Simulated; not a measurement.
The base level is DFT PBE, scalar-relativistic, plane waves, PAW. Cutoff 420 eV, Γ-centred meshes of about 0.25 Å⁻¹ or finer for metals and 0.3 Å⁻¹ for insulators (2π included), Gaussian smearing. No spin polarisation.

Structures of Ta3Bi2I3, relaxed with PBE:

A. Space group P4mm (No. 99), tetragonal, a = 4.729 Å, c = 11.957 Å. Around Ta on a site of symmetry 2mm lie 2 Ta at 2.80 Å, 1 Bi at 2.93 Å, 1 I at 3.01 Å and 4 Ta at 3.34 Å; Ta on a site of symmetry 4mm has 4 I at 2.80 Å, 4 Ta at 2.80 Å and 1 I at 4.57 Å; Bi has 1 Ta at 2.93 Å, 4 Bi at 3.34 Å and 2 I at 3.78 Å; I on a site of symmetry 4mm is surrounded by 4 Bi at 3.78 Å, 4 I at 3.88 Å, 1 Ta at 4.57 Å and 4 I at 4.73 Å; 1 more site not described.

B. Space group R-3m (No. 166), trigonal, a = 5.568 Å, c = 28.124 Å. Around Ta lie 4 Ta at 2.78 Å, 2 Bi at 3.09 Å and 4 I at 3.22 Å; Bi is surrounded by 3 Ta at 3.09 Å, 3 I at 3.37 Å and 3 I at 3.81 Å; I on a site of symmetry 3m is surrounded by 6 Ta at 3.22 Å, 1 I at 3.23 Å and 3 Bi at 3.37 Å; I on a site of symmetry -3m is surrounded by 6 Bi at 3.81 Å.

C. Space group P-3m1 (No. 164), trigonal, a = 4.908 Å, c = 11.544 Å. Ta on a site of symmetry -3m is surrounded by 2 Ta at 2.65 Å and 6 I at 3.01 Å; Ta on a site of symmetry 3m is surrounded by 1 Ta at 2.65 Å, 3 Bi at 2.89 Å and 4 I at 3.12–3.27 Å; Bi has 3 Ta at 2.89 Å, 3 I at 3.58 Å, 3 I at 3.83 Å and 1 I at 4.21 Å; I on a site of symmetry 3m has 3 Ta at 3.01 Å, 3 Ta at 3.27 Å, 3 I at 3.48 Å and 3 Bi at 3.58 Å; 1 more site not described.

With PBE the energies per atom relative to A are: B +11 meV, C +29 meV.

**Question.** Does r2SCAN, as single points on these cells at 500 eV, keep the order?

**Answer.** Two of them come within 10 meV/atom on cells that aren't relaxed at this level, so their order isn't resolved.

```
cell  group  coarse PBE screen (meV/atom, to 10)  PBE, fine mesh (meV/atom)  r2SCAN at the PBE cell (meV/atom)  r2SCAN pressure (GPa)  gap PBE (eV)  gap r2SCAN (eV)
   A   P4mm                                    0                          0                                  0                   -0.6          0.00             0.00
   B   R-3m                                  140                         11                                 18                   -0.9          0.00             0.00
   C  P-3m1                                   20                         29                                 15                   -0.9          0.00             0.00
```

Energies count from A, gaps are read on the mesh, and pressure is positive in compression.

Even the lowest cell shown lies +0.57 eV/atom against the elements' standard structures at this level. The k mesh leaves some 4 meV/atom of noise in the energy of each metallic cell. No dispersion correction is applied, so the spacing and binding between layers, chains or molecules are poorly described (P4mm), and this can change margins and order among such cells. These runs have no spin–orbit coupling, which can matter for Bi, I and Ta. Cells relaxed within their symmetry can be saddle points.

Wall times with 8 atoms in the input, where recorded: r2SCAN single point (3 runs), 50 s to 2.3 min each; PBE cell relaxation (3 runs), 2.6 to 8.1 min each. They ran on one thread of Intel Xeon Platinum 8259CL (Skylake/Cascade Lake). Launch command: `dft run input.yaml --threads 1 --pin off --max-ram 2560MiB --backend cpu --events-out ev --progress --plain --runs-dir out`. Each time covers all that its run computed. The hosts were shared, and the program was a development build.
